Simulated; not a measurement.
# TlRu (Cm): convergence with wavefunction cutoff

Aim: find how far wavefunction cutoff must go before the results for TlRu settle, at PBE. This setting moves, with any that are tied to it; all else stays.

All numbers are computed with an electronic-structure code; they aren't measurements. Logs are shortened: lines on timing, memory, paths and dates and some standing lists are left out, and cuts for length are marked.

## (1) The cell of the first run

The typed cell holds 2 atoms: a = 3.547 Å, b = 3.547 Å, c = 4.937 Å, α = 90.00°, β = 90.00°, γ = 120.00°.

The cell was built by a generator and needn't be a form met in nature.

The cell isn't the ideal one: atoms moved at random, drawn with an rms of 0.05 Å.

## (2) With wavefunction cutoff 200 eV

input.yaml

```yaml
crystal:
  lattice:
    - [3.54714621, 0.0, 0.0]
    - [-1.77357311, 3.07191873, 0.0]
    - [0.0, 0.0, 4.93701458]
  atoms:
    - { symbol: Tl, position: [-0.018285, -0.013769, -0.006443] }
    - { symbol: Ru, position: [0.003456, 0.008087, 0.505099] }
hamiltonian:
  xc: pbe
  pseudopotentials: { kind: paw }
kpoints:
  mp_grid: { grid: [6, 6, 4] }
scf:
  occupations: { method: gaussian, width: 0.05 }
output:
  forces: true
  stress: true
  eigenvalues: true
basis:
  ecutwfc: "200 eV"
```

Potentials or basis: built-in PAW.

The run is started by

```
> dft run input.yaml --threads 2 --pin off --max-ram 5632MiB --backend cpu --events-out ev --progress --plain --runs-dir out
```

Run time: 1.8 s. Hardware: 2 threads of Intel Xeon Platinum 8259CL at 2.50GHz (Skylake/Cascade Lake), shared host; peak memory 0.36 GiB.

Results:

```yaml
Free_energy: -17305.3948 eV
Pressure: -1.1 GPa
Largest_force: 2.046 eV/Å
Band_gap_on_the_k_mesh: none (metal or under the smearing width)
```

## (3) With wavefunction cutoff 250 eV

input.yaml, as its differences from that of step 2:

```diff
@@ -20,2 +20,2 @@
 basis:
-  ecutwfc: "200 eV"
+  ecutwfc: "250 eV"
```

Potentials or basis: built-in PAW.

The run is started by

```
> dft run input.yaml --threads 2 --pin off --max-ram 5632MiB --backend cpu --events-out ev --progress --plain --runs-dir out
```

It took 2.3 s on 2 threads of Intel Xeon Platinum 8259CL at 2.50GHz (Skylake/Cascade Lake), shared host; peak memory 0.38 GiB.

Results:

* Free energy: -17316.8041 eV
* Pressure: 0.7 GPa
* Largest force: 1.407 eV/Å
* Band gap on the k mesh: none (metal or under the smearing width)

## (4) With wavefunction cutoff 300 eV

input.yaml, as its differences from that of step 3:

```diff
@@ -20,2 +20,2 @@
 basis:
-  ecutwfc: "250 eV"
+  ecutwfc: "300 eV"
```

The run is started by

```
> dft run input.yaml --threads 2 --pin off --max-ram 5632MiB --backend cpu --events-out ev --progress --plain --runs-dir out
```

Run time: 2.6 s. Hardware: 2 threads of Intel Xeon Platinum 8259CL at 2.50GHz (Skylake/Cascade Lake), shared host; peak memory 0.4 GiB.

Results:

```
Free energy            : -17318.7151 eV
Pressure               : 1.0 GPa
Largest force          : 1.502 eV/Å
Band gap on the k mesh : none (metal or under the smearing width)
```

## (5) With wavefunction cutoff 350 eV

input.yaml, as its differences from that of step 4:

```diff
@@ -20,2 +20,2 @@
 basis:
-  ecutwfc: "300 eV"
+  ecutwfc: "350 eV"
```

The run is started by

```
> dft run input.yaml --threads 2 --pin off --max-ram 5632MiB --backend cpu --events-out ev --progress --plain --runs-dir out
```

Wall time 3 s (2 threads of Intel Xeon Platinum 8259CL at 2.50GHz (Skylake/Cascade Lake), shared host); peak memory 0.42 GiB.

Results:

```
Free energy            : -17318.9351 eV
Pressure               : 1.0 GPa
Largest force          : 1.520 eV/Å
Band gap on the k mesh : none (metal or under the smearing width)
```

## (6) With wavefunction cutoff 400 eV

input.yaml, as its differences from that of step 5:

```diff
@@ -20,2 +20,2 @@
 basis:
-  ecutwfc: "350 eV"
+  ecutwfc: "400 eV"
```

Potentials or basis: built-in PAW.

The run is started by

```
> dft run input.yaml --threads 2 --pin off --max-ram 5632MiB --backend cpu --events-out ev --progress --plain --runs-dir out
```

Wall time 4 s (2 threads of Intel Xeon Platinum 8259CL at 2.50GHz (Skylake/Cascade Lake), shared host); peak memory 0.42 GiB.

The run converged. Its results:

| Quantity | Value |
| --- | --- |
| Free energy | -17318.9470 eV |
| Pressure | 1.0 GPa |
| Largest force | 1.519 eV/Å |
| Band gap on the k mesh | none (metal or under the smearing width) |

## (7) With wavefunction cutoff 450 eV

input.yaml, as its differences from that of step 6:

```diff
@@ -20,2 +20,2 @@
 basis:
-  ecutwfc: "400 eV"
+  ecutwfc: "450 eV"
```

The run is started by

```
> dft run input.yaml --threads 2 --pin off --max-ram 5632MiB --backend cpu --events-out ev --progress --plain --runs-dir out
```

Wall time 4.3 s (2 threads of Intel Xeon Platinum 8259CL at 2.50GHz (Skylake/Cascade Lake), shared host); peak memory 0.45 GiB.

It converged, with:

```
Free energy            : -17318.9501 eV
Pressure               : 1.0 GPa
Largest force          : 1.519 eV/Å
Band gap on the k mesh : none (metal or under the smearing width)
```

## (8) With wavefunction cutoff 500 eV

input.yaml, as its differences from that of step 7:

```diff
@@ -20,2 +20,2 @@
 basis:
-  ecutwfc: "450 eV"
+  ecutwfc: "500 eV"
```

The run is started by

```
> dft run input.yaml --threads 2 --pin off --max-ram 5632MiB --backend cpu --events-out ev --progress --plain --runs-dir out
```

Run time: 4.3 s. Hardware: 2 threads of Intel Xeon Platinum 8259CL at 2.50GHz (Skylake/Cascade Lake), shared host; peak memory 0.46 GiB.

It converged, with:

* Free energy: -17318.9520 eV
* Pressure: 1.0 GPa
* Largest force: 1.519 eV/Å
* Band gap on the k mesh: none (metal or under the smearing width)

## (9) With wavefunction cutoff 600 eV

input.yaml, as its differences from that of step 8:

```diff
@@ -20,2 +20,2 @@
 basis:
-  ecutwfc: "500 eV"
+  ecutwfc: "600 eV"
```

Potentials or basis: built-in PAW.

The run is started by

```
> dft run input.yaml --threads 2 --pin off --max-ram 5632MiB --backend cpu --events-out ev --progress --plain --runs-dir out
```

Run time: 6 s. Hardware: 2 threads of Intel Xeon Platinum 8259CL at 2.50GHz (Skylake/Cascade Lake), shared host; peak memory 0.5 GiB.

The run converged. Its results:

```
Free energy            : -17318.9527 eV
Pressure               : 1.0 GPa
Largest force          : 1.519 eV/Å
Band gap on the k mesh : none (metal or under the smearing width)
```

## (10) With wavefunction cutoff 800 eV

input.yaml, as its differences from that of step 9:

```diff
@@ -20,2 +20,2 @@
 basis:
-  ecutwfc: "600 eV"
+  ecutwfc: "800 eV"
```

Potentials or basis: built-in PAW.

The run is started by

```
> dft run input.yaml --threads 2 --pin off --max-ram 5632MiB --backend cpu --events-out ev --progress --plain --runs-dir out
```

Standard output:

```text
Warning: RAYON_NUM_THREADS=2 ignored (pool sized by the plan → 2); use --threads N
Engine: dft, x86_64-unknown-linux-gnu
Pseudopotentials: kind: paw
Pseudopotential: Tl, paw, valence charge 13, recommended cutoff 420 eV (normal), Tl.paw
Pseudopotential: Ru, paw, valence charge 16, recommended cutoff 420 eV (normal), Ru.paw
Functional definition: PBE
  parameter kappa = 0.804
  parameter beta = 0.06672455060314922
  exchange = pbe_x(kappa = kappa, mu = beta*pi^2/3)
  correlation = pbe_c(beta = beta)
Crystal: 2 atoms, lattice volume = 53.796 Å³
Basis set: ecut = 800 eV, 2753 PW (Γ), exchange–correlation on 72×72×96 points (8 copies of the dense FFT grid, shifted against one another)
Bands: 19, of which v1, the nominal top of the filled ones, is band 15 counted from 1 (14 counted from 0)
Symmetry: 1 space group operations
Space group: P1 (ITA 1), of the structure as read, at distance tolerance 3.8e-5 Å
k-points: 76 of 144 (time reversal used)
Non-local potential: Tl, projectors of the file, l = 0: 2, l = 1: 2, l = 2: 2, l = 3: 1
Non-local potential: Ru, projectors of the file, l = 0: 3, l = 1: 2, l = 2: 2, l = 3: 1
PAW form: soft (Blöchl's): semilocal exchange-correlation on the pseudo side does not see the compensation charge
PAW one-centre angular grid: Tl, 590 points (default); XC on 64 Gauss nodes
PAW one-centre angular grid: Ru, 590 points (default); XC on 64 Gauss nodes
Initial density: superposition of atomic densities (neutral atoms: chi_scale 0, normalization atom), corrected by the library's trained network
Initial wavefunctions: pseudopotential atomic-orbital guess
Functional: x = pbe(κ = 0.804, μ = 0.2195149727645171), c = pbe(β = 0.06672455060314922)
SCF iter   1: F=—  HF=-17318.976612 eV  |F-HF|=—  |Δ(HF+E_count)|=         —  Δρ=1.50e-2  dr2=1.29e-1  ethr=1.77e-3  ⟨swp⟩=5.9  Hψ=6836  notcnv=0
preconditioner: auto → Kerker (q_TF=auto, 2.461 Å⁻¹)  [metal: Δε(μ)=0.010 eV  Ē_g=9.978 eV  σ=0.050 eV  W_gap=0.11  n_scr=20 (ndim 8)  ℏωp=23.2 eV  f_vac=0.000  D(μ)=7.08/eV (n_scr^D=108)]
SCF iter   2: F=—  HF=-17318.959560 eV  |F-HF|=—  |Δ(HF+E_count)|=   1.71e-2  Δρ=4.90e-3  dr2=3.62e-2  ethr=4.46e-4  ⟨swp⟩=1.6  Hψ=2112  notcnv=0
SCF iter   3: F=—  HF=-17318.954849 eV  |F-HF|=—  |Δ(HF+E_count)|=   4.71e-3  Δρ=2.06e-3  dr2=9.34e-3  ethr=1.25e-4  ⟨swp⟩=1.0  Hψ=1424  notcnv=0  defer=6
SCF iter   4: F=—  HF=-17318.953031 eV  |F-HF|=—  |Δ(HF+E_count)|=   1.82e-3  Δρ=4.73e-4  dr2=2.58e-4  ethr=3.22e-5  ⟨swp⟩=1.4  Hψ=1521  notcnv=0  defer=6
SCF iter   5: F=—  HF=-17318.953041 eV  |F-HF|=—  |Δ(HF+E_count)|=   1.01e-5  Δρ=1.58e-4  dr2=1.11e-5  ethr=8.90e-7  ⟨swp⟩=2.2  Hψ=2125  notcnv=0  defer=6
SCF iter   6: F=—  HF=-17318.953053 eV  |F-HF|=—  |Δ(HF+E_count)|=   1.19e-5  Δρ=7.90e-5  dr2=1.91e-6  ethr=3.82e-8  ⟨swp⟩=2.2  Hψ=2364  notcnv=0  defer=8
SCF iter   7: F=—  HF=-17318.953054 eV  |F-HF|=—  |Δ(HF+E_count)|=   2.42e-7  Δρ=2.21e-5  dr2=1.61e-7  ethr=6.57e-9  ⟨swp⟩=2.7  Hψ=2397  notcnv=0  defer=10
SCF iter   8: F=-17318.953054 eV  HF=-17318.953054 eV  |F-HF|=7.75e-10  |Δ(HF+E_count)|=   2.11e-8  Δρ=6.80e-6  dr2=1.28e-8  ethr=3.45e-10  ⟨swp⟩=5.9  Hψ=5890  notcnv=0
SCF 1 converged in 8 iterations: F = -17318.953054 eV  dr2 = 1.28e-8
SCF converged after 8 iterations
Free energy (F): -17318.953054 eV
Harris-Foulkes:  -17318.953054 eV  (|F-HF|=7.75e-10)
Internal energy: -17318.945504 eV  (E = F + TS)
E sigma→0 (E₀):  -17318.949279 eV
Entropy (-TS):   -0.007549 eV (-3.775 meV/atom)
Fermi energy:    9.850499 eV
--- Per-component energies (eV) ---
  E_band       = -238.118942
  E_kinetic    = 848.847890
  E_local      = -3047.138736  (includes V_loc(G=0)·N_el)
  E_nonlocal   = 665.691030
  E_hartree    = 1084.803842
  E_xc         = -417.800662
  E_vxc        = -376.585498  (∫ρ·V_xc dr)
  E_paw        = -13627.712198  (= ΣΔE_a)
  E_vpaw       = -498.543624  (= ΣTr[D̂ρ^β])
  E_aug_tail   = 0.000052  (compensation charges beyond the density's cutoff)
  E_ewald      = -2825.636721
  E_smearing   = -0.007549  (= −TS)
  E_closure    = 0.000000  (closes the sum)
  Σ components = -17318.953054   (vs F -17318.953054, Δ=0.00e0)
--- Forces (eV/Å), atoms counted from 1 ---
  atom   1  Tl    -0.14880165    -0.26047201     1.48881631
  atom   2  Ru     0.14880399     0.26047621    -1.48881866
  max |Σ_I F_I| component: 4.19e-6 eV/Å
--- Stress (GPa, compression-positive) ---
      -12.339829       0.028156      -0.166154
        0.028156     -12.306626      -0.290849
       -0.166152      -0.290847      27.519201
  P = ⅓ Tr σ = 0.9576 GPa (9.576 kbar)
--- Band table (eV; the first three rows and the last of 76) ---
  k-point 0: bands = ["-61.6550", "-31.6873", "-31.6841", "-31.6830", "-1.9031", "-1.2022", "-1.2021", "-1.1611", "-1.1608", "1.5516", "7.9737", "9.3774", "9.3778", "9.9744", "10.0123", "10.2113", "14.0612", "18.1757", "18.1972"]
  k-point 1: bands = ["-61.6546", "-31.6935", "-31.6863", "-31.6843", "-1.7018", "-1.2009", "-1.2008", "-1.1259", "-1.1245", "1.8966", "7.5238", "8.6056", "9.3668", "9.3672", "9.7210", "9.7289", "16.2634", "19.0238", "19.0290"]
  k-point 2: bands = ["-61.6541", "-31.7026", "-31.6867", "-31.6845", "-1.5022", "-1.1996", "-1.1995", "-1.0919", "-1.0875", "2.4400", "6.4005", "8.0404", "9.3572", "9.3578", "9.4535", "9.4603", "19.3422", "20.1273", "20.1397"]
  k-point 75: bands = ["-61.6519", "-31.7199", "-31.6991", "-31.6952", "-1.4376", "-1.3179", "-1.1701", "-1.1417", "-0.8384", "5.4812", "7.2111", "7.7863", "8.4184", "9.1578", "10.4322", "11.5970", "12.2212", "12.6274", "16.9006"]
```

It took 9 s on 2 threads of Intel Xeon Platinum 8259CL at 2.50GHz (Skylake/Cascade Lake), shared host; peak memory 0.52 GiB.

What came out:

* Free energy: -17318.9531 eV
* Pressure: 1.0 GPa
* Largest force: 1.519 eV/Å
* Band gap on the k mesh: none (metal or under the smearing width)

## (11) The series at a glance

| wavefunction cutoff | energy less the tightest run, at zero smearing (meV/atom) | pressure (GPa) | largest force (eV/Å) | SCF cycles | CPU time (s) | peak memory (GiB) |
| --- | --- | --- | --- | --- | --- | --- |
| 200 eV | 6779.36 | -1.12 | 2.046 | 10 | 3.3 | 0.36 |
| 250 eV | 1074.38 | 0.70 | 1.407 | 9 | 4.4 | 0.38 |
| 300 eV | 118.96 | 0.96 | 1.502 | 8 | 5 | 0.4 |
| 350 eV | 8.96 | 0.99 | 1.520 | 8 | 5.5 | 0.42 |
| 400 eV | 3.01 | 0.97 | 1.519 | 8 | 7.7 | 0.42 |
| 450 eV | 1.49 | 0.97 | 1.519 | 8 | 8.2 | 0.45 |
| 500 eV | 0.51 | 0.96 | 1.519 | 8 | 8.1 | 0.46 |
| 600 eV | 0.16 | 0.96 | 1.519 | 8 | 12 | 0.5 |
| 800 eV | 0.00 | 0.96 | 1.519 | 8 | 17 | 0.52 |

Against the tightest run, the energy stays within 1 meV/atom from 500 eV on; the pressure stays within 0.1 GPa from 300 eV on; the largest force stays within 0.005 eV/Å from 350 eV on. The tightest run that finished is the yardstick and may itself not be fully converged.
